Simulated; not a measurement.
B₄SbN₃ (ordering on zincblende): the band gap by level of theory

All numbers come from a plane-wave code. Values at 0 K without nuclear motion; no magnetic order is allowed, and the phase may be a hypothetical one.

The cell is B₄SbN₃ as one 8-atom ordering (P-4m2) on the zincblende lattice; cell and atoms were relaxed with r2SCAN. Space group P-4m2 (No. 115), tetragonal; a = 2.622 Å, c = 10.212 Å in the conventional setting, 8.78 Å³ an atom. Around N lie 4 B at 1.56–1.59 Å; around B lie 4 N at 1.59 Å; around N lie 4 B at 1.59 Å; around B lie 2 N at 1.56 Å; around Sb lie 4 Sb at 2.62 Å.

Relaxed lattice by functional, symmetry kept:

| functional | k mesh | a (Å) | c (Å) | volume (Å³/atom) |
| --- | --- | --- | --- | --- |
| PBE | 8×8×4 | 2.634 | 10.238 | 8.88 |
| r2SCAN | 8×8×2 | 2.622 | 10.212 | 8.78 |

Band edges at fixed r2SCAN geometry:
```
  level   k mesh             gap (eV)  kind  edges  least direct gap (eV)        rough cost
    PBE  10×10×4  none (overlap 4.26)     –      –                      –   20 core-seconds
PBE+SOC  10×10×4  none (overlap 4.26)     –      –                      –  100 core-seconds
 r2SCAN  10×10×4  none (overlap 4.25)     –      –                      –   27 core-seconds
```
All runs use a smearing of 0.02 eV.
Wave cutoffs: 420 eV, 500 eV (r2SCAN).
Points off the special ones are mesh points or PBE's searched band edges, reused at the other levels.
Costs come from shared machines and give only the order; PBE's includes the band path. The runs had 4 threads of Arm Neoverse V2 (shared host).

With r2SCAN the bands overlap by 4.25 eV (counted from 1, band 21 peaks at A–Z (0.80 of the way from A) and band 22 bottoms out at M): no gap. PBE+SOC gives no gap: the lowest nominally empty band dips 4.26 eV below the top of the last filled one (its bottom at M, the top at A–Z (0.80 of the way from A)), so the cell is a metal or semimetal at this level.

No level opens a gap, but no hybrid is among them, and semilocal functionals can close a real gap.

Only the levels marked +SOC include spin-orbit coupling.
